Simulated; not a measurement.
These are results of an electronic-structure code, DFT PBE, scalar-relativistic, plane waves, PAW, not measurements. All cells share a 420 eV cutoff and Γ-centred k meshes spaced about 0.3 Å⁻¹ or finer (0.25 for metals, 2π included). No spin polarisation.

All energies are static (0 K, no zero-point motion).

Compare these two cells of Ga₅SiTe₂, each relaxed at this level.

A.

```xyz
16
Lattice="-3.9659 3.9659 5.5995 3.9659 -3.9659 5.5995 3.9659 3.9659 -5.5995" Properties=species:S:1:pos:R:3 pbc="T T T"
Ga    1.1914    2.7746    3.6040
Ga    5.1573   -1.1914    1.9955
Ga   -1.1914    5.1573    3.6040
Ga    2.7746    1.1914    1.9955
Ga    2.7746   -1.1914    3.6040
Ga   -1.1914    2.7746    1.9955
Ga    1.1914    5.1573    1.9955
Ga    5.1573    1.1914    3.6040
Ga    0.0000    0.0000    0.0000
Ga    0.0000    0.0000    5.5995
Si    0.0000    0.0000    2.7997
Si    0.0000    0.0000    8.3993
Te    2.7128    1.2532    5.5995
Te    1.2532    2.7128    0.0000
Te    5.2191    1.2532    0.0000
Te   -1.2532    2.7128    5.5995
```

B.

```xyz
16
Lattice="-5.7434 5.7434 2.8338 5.7434 -5.7434 2.8338 5.7434 5.7434 -2.8338" Properties=species:S:1:pos:R:3 pbc="T T T"
Ga    2.2635    0.8199    0.0000
Ga    0.8199    2.2635    2.8338
Ga    3.4800    4.9235    2.8338
Ga    4.9235    3.4800    0.0000
Ga    2.2635   -0.8199    2.8338
Ga    0.8199    9.2234    0.0000
Ga    5.7434    0.0000    1.4169
Ga    0.0000    5.7434    1.4169
Ga    3.4800    6.5633    0.0000
Ga    4.9235   -3.4800    2.8338
Si    0.0000    0.0000    1.4169
Si    0.0000    0.0000    4.2507
Te   -1.9052    3.8383    2.8338
Te    7.6486    1.9052    0.0000
Te    3.8383    1.9052    2.8338
Te    1.9052    3.8383    0.0000
```

**Question.** Which would you expect to be lower, and how large is the difference?

**Answer.** They are level within the accuracy (6 meV/atom apart, with B the lower in these runs). A has space group I4/mcm (No. 140), 22.0 Å³/atom and no gap on its mesh; B has space group I4/mcm (No. 140), 23.4 Å³/atom and no gap. Counting Si or Te atoms around Ga (for each partner element, those within 1.25 times its shortest distance or 1.15 times the sum of covalent radii, where it is the nearest in units of that sum or under 1.3; a plus sign parts groups by distance over the sum of covalent radii; a slash parts the counts of unlike sites), A has Ga 3+1/6 and B has Ga 4/6. Even the lower one lies +0.08 eV/atom against the reference forms of the elements (uncorrected), so neither is stable at this level. Both come from trial cells of a structure search, whose lowest cell (P-42m, 27.5 Å³/atom) lies 152 meV/atom below the lower of the two.

The k mesh leaves some 4 meV/atom of noise in the energy of each metallic cell. These runs have no spin–orbit coupling, which can matter for Te. Cells relaxed within their symmetry can be saddle points. Some types were kept out of the candidates beforehand, so the set may lack a known form.

Cost: 3 of the runs behind this (PBE cell relaxation; inputs of 8 to 16 atoms) took 2.7 to 5.1 min of wall time each, on one thread of Intel Xeon 6975P-C (Granite Rapids). Launch command: `dft run input.yaml --threads 1 --pin off --max-ram 2560MiB --backend cpu --events-out ev --progress --plain --runs-dir out`. The hosts were shared, and the program was a development build.
